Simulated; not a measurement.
Relaxed sheet of PbO2 (a trial structure of the 1T type), cell area A = 10.005 Å²:

```
Pb O
1.0
     3.39890    0.00000    0.00000
    -1.69945    2.94353    0.00000
     0.00000    0.00000   32.00000
Pb O
1 2
Direct
  0.00000 0.00000 0.50000
  0.33333 0.66667 0.53334
  0.66667 0.33333 0.46666
```

Method: DFT PBE+D3(BJ), scalar-relativistic, plane waves, PAW. Cutoff 420 eV; k points 9×9×1 on the computed 3-atom cell (Γ-centred); Gaussian smearing, width 0.02 eV; no spin polarisation. No periodic images along c.

Under biaxial strain, atoms relaxed, stress positive in compression; ΔE is the free energy at this smearing, of which the stress is the derivative:

```csv
strain (%),σxx (N/m),σyy (N/m),ΔE (meV/cell),thickness (Å)
-2,2.653,2.653,31.74,2.199
+2,-2.205,-2.205,28.87,2.070
```

Q: Which in-plane elastic constants follow from the stresses?

A: With εxx = εyy = ε the tension along x is (C11 + C12)ε. The central difference gives C11 + C12 = (2.653 − (-2.205))/0.04 = 121.5 N/m and C22 + C12 = 121.5 N/m. The layer modulus for a change of area, (C11 + C22 + 2C12)/4, is 60.7 N/m.

Q: Do the energies agree?

A: The second difference [ΔE(−ε) + ΔE(+ε)]/(A·ε²) = (31.74 + 28.87) meV/(10.005 Å² × 0.0004) × 16.02 N/m per eV/Å² = 242.6 N/m should equal C11 + C22 + 2C12 = 242.9 N/m; they differ by 0.1 %, so the two routes agree. The stress in compression and in tension differ in size because of the third-order constants.

Q: The unstrained thickness between the outer atoms is 2.134 Å. How does it respond?

A: d ln t/dε = (2.070 − 2.199)/(2.134 × 0.04) = -1.51: the sheet thins as it is stretched, as its bonds turn towards the plane.

Q: The gap on the k mesh is 1.570 eV at −2 %, 1.339 eV unstrained and 1.093 eV at +2 %. What is its slope?

A: On the stretched side -123 meV a percent, on the compressed side -116 meV a percent.

Wall time of the runs with 3 atoms in the input, where recorded: PBE+D3(BJ) cell relaxation, 12 s; PBE+D3(BJ) relaxation (5 runs), 17 to 28 s each. They ran on one thread (processor not recorded). This isn't a like-for-like benchmark. The program was a development build.
